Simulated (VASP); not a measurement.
TeO2:

```xyz
3
Lattice="0.0000 2.9523 2.9523 2.9523 0.0000 2.9523 2.9523 2.9523 0.0000" Properties=species:S:1:pos:R:3 pbc="T T T"
Te    0.0000    0.0000    0.0000
O     1.4761    1.4761    1.4761
O     4.4284    4.4284    4.4284
```

The cell was built by a generator and needn't be a form met in nature.

- Program: VASP 6.6.1
- Task: relaxation of cell and atoms
- Functional: PBE
- Potentials or basis: VASP PAW PBE potentials, release 64 (Te, O)
- Cutoff: 600 eV
- k mesh: 8 × 8 × 8
- Occupations: gaussian, width 0.05 eV
- Spin: no spin polarisation

At the start: pressure -23.8 GPa; volume 17.15 Å³/atom.

Problem. How do energy, volume and symmetry change on relaxing?

Solution. Over 6 steps the energy falls by 412.7 meV/atom and the volume is 12.93 Å³/atom (-24.6 %); space group Fm-3m (No. 225, to 0.05 Å).

Step by step:
```csv
step,energy change (eV),largest force (eV/Å),pressure (GPa),volume (Å³)
1,0.0000,0.0000,-23.82,51.46
2,-0.9671,0.0000,23.48,34.71
3,-1.2381,0.0000,-0.26,38.87
4,-1.2378,0.0000,0.66,38.64
5,-1.2379,0.0000,-0.45,38.92
6,-1.2381,0.0000,-0.02,38.80
```

Final structure:
```
CELL_PARAMETERS angstrom
0.00000 2.68708 2.68708
2.68708 0.00000 2.68708
2.68708 2.68708 0.00000
ATOMIC_POSITIONS crystal
Te 0.00000 0.00000 0.00000
O 0.25000 0.25000 0.25000
O 0.75000 0.75000 0.75000
```

Caveat: the volume moved by over 15 % at a fixed basis, so the end points are rough.

The PBE cell relaxation behind this (3 atoms in its input) needed 60 s of wall time on one MPI rank of Intel Xeon Platinum 8488C (Sapphire Rapids). Command: `mpirun -np 1 vasp_std > vasp.out`. The host was shared with other jobs.
